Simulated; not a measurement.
Level of theory: DFT PBE, scalar-relativistic, plane waves, PAW. All cells share a 420 eV cutoff and Γ-centred k meshes spaced at most about 0.3 Å⁻¹ (2π included). No spin polarisation.

These are static total energies at zero pressure.

**Question.** Which of these relaxed structures of ZnIn2O4 is the lowest in energy?
A.

```
Zn In O
1.0
    -3.16514    3.22986    4.49707
     3.16514   -3.22986    4.49707
     3.16514    3.22986   -4.49707
Zn In O
2 4 8
Direct
  0.50000 0.50000 0.50000
  0.50000 0.00000 0.00000
  0.88121 0.63121 0.25000
  0.11879 0.36879 0.75000
  0.50000 0.00000 0.50000
  0.00000 0.00000 0.00000
  0.74078 0.22551 0.98473
  0.28102 0.75816 0.52285
  0.73531 0.75816 0.97715
  0.74078 0.75606 0.51527
  0.25922 0.24394 0.48473
  0.26469 0.24183 0.02285
  0.25922 0.77449 0.01527
  0.71898 0.24183 0.47715
```

B.

```
Zn In O
1.0
     1.75785    1.01490    8.87782
    -1.75785    1.01490    8.87782
     0.00000   -2.02979    8.87782
Zn In O
1 2 4
Direct
  0.22021 0.22021 0.22021
  0.78633 0.78633 0.78633
  0.99865 0.99865 0.99865
  0.86985 0.86985 0.86985
  0.29554 0.29554 0.29554
  0.12444 0.12444 0.12444
  0.70499 0.70499 0.70499
```

C.

```
Zn In O
1.0
    -2.51066    2.51066    4.59110
     2.51066   -2.51066    4.59110
     2.51066    2.51066   -4.59110
Zn In O
1 2 4
Cartesian
  0.0000 0.0000 4.5911
  0.0000 2.5107 2.2956
  2.5107 0.0000 2.2956
  1.0986 1.0986 5.8075
  1.0986 -1.0986 3.3747
  1.4121 1.4121 1.2164
  -1.0986 1.0986 3.3747
```

**Answer.** A. The next of these, B, lies 14 meV/atom higher. Forms: A Imma; B R3m; C I-42m. Counting O atoms around In and Zn (those within 1.25 times the shortest such distance or 1.15 times the sum of covalent radii, 1.27 where that leaves under three; a slash parts the counts of unlike sites): A has Zn 6, In 4/6; B has Zn 4, In 5/6; C has Zn 4, In 4. All come from invented guesses. The lowest form computed isn't among them: it has the spinel type, space group Fd-3m (No. 227), 13.2 Å³/atom, is reached from a Materials Project cell and lies 34 meV/atom below the best shown.

Cells relaxed within their symmetry can be saddle points. Some candidate types were left out of the draw beforehand, so a known form may be missing.
